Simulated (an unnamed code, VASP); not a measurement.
**MnS: VASP and the unnamed code over several settings**

```
CELL_PARAMETERS angstrom
4.30568 0.00000 0.00000
0.00000 4.30568 0.00000
0.00000 0.00000 5.36058
ATOMIC_POSITIONS crystal
Mn 0.00000 0.50000 0.00000
Mn 0.50000 0.00000 0.50000
S 0.00000 0.00000 0.25000
S 0.00000 0.00000 0.75000
```

Measurements of this composition are mostly on another form, of space group No. 225.

Single points on this cell with VASP 6.6.1 and the unnamed code. Each row is one pair of runs. Alike in all rows: k mesh: 5 × 5 × 4; smearing: gaussian, width 0.05 eV; VASP's potentials, cutoff: VASP PAW PBE potentials, release 64 (Mn_pv, S), 520 eV; the unnamed code's potentials, cutoff: unnamed-code PAW, 500 eV.

```tsv
level	spin	gap on the k mesh at the Fermi level (eV), VASP	gap on the k mesh at the Fermi level (eV), the unnamed code	pressure (GPa), VASP	pressure (GPa), the unnamed code	largest component of the traceless stress (GPa), VASP	largest component of the traceless stress (GPa), the unnamed code
r2SCAN+U (Mn d U = 3 eV)	collinear, ferromagnetic start	none	none	-0.1	0.3	9.77	10.83
r2SCAN+U (Mn d U = 3 eV)	collinear, zero start	none	none	-13.3	0.3	10.75	10.83
r2SCAN	collinear, zero start	none	?	-17.9	?	8.14	?
r2SCAN	off	none	none	-18.0	-18.0	8.14	8.19
```

Question: Fill in what the unnamed code gave in row 3.

Answer: gap on the k mesh at the Fermi level (eV): none; pressure (GPa): -3.4; largest component of the traceless stress (GPa): 9.62.

A gap of «none» marks a metal or a gap that the smearing closes.

In some rows the two programs ended in different magnetic states.

Caveats: only a ferromagnetic start was run, and an antiferromagnetic order may lie lower in energy (some rows); so large a pressure means that the cell lies far from this level's equilibrium, or that cutoff or potentials fall short (some rows); semilocal functionals often make such compounds metallic where correlation or magnetic order opens a gap, which also shifts bond lengths (some rows); the run has no spin polarisation (some rows); the PAW data sets were made with another functional, which shifts forces and pressure a little (VASP); the potentials were made for another functional, which shifts forces and pressure (VASP); the magnetic or orbital state may not be the lowest (unnamed code).

Wall times: r2SCAN single point in the unnamed code (2 runs), 3.9 to 12 s each on 2 threads; r2SCAN+U single point in the unnamed code (2 runs), 12 to 17 s each on 2 threads. They ran on Intel Xeon 6975P-C (Granite Rapids) or Intel Xeon at 2.7 GHz. The hosts were shared, and the unnamed code was a development build.
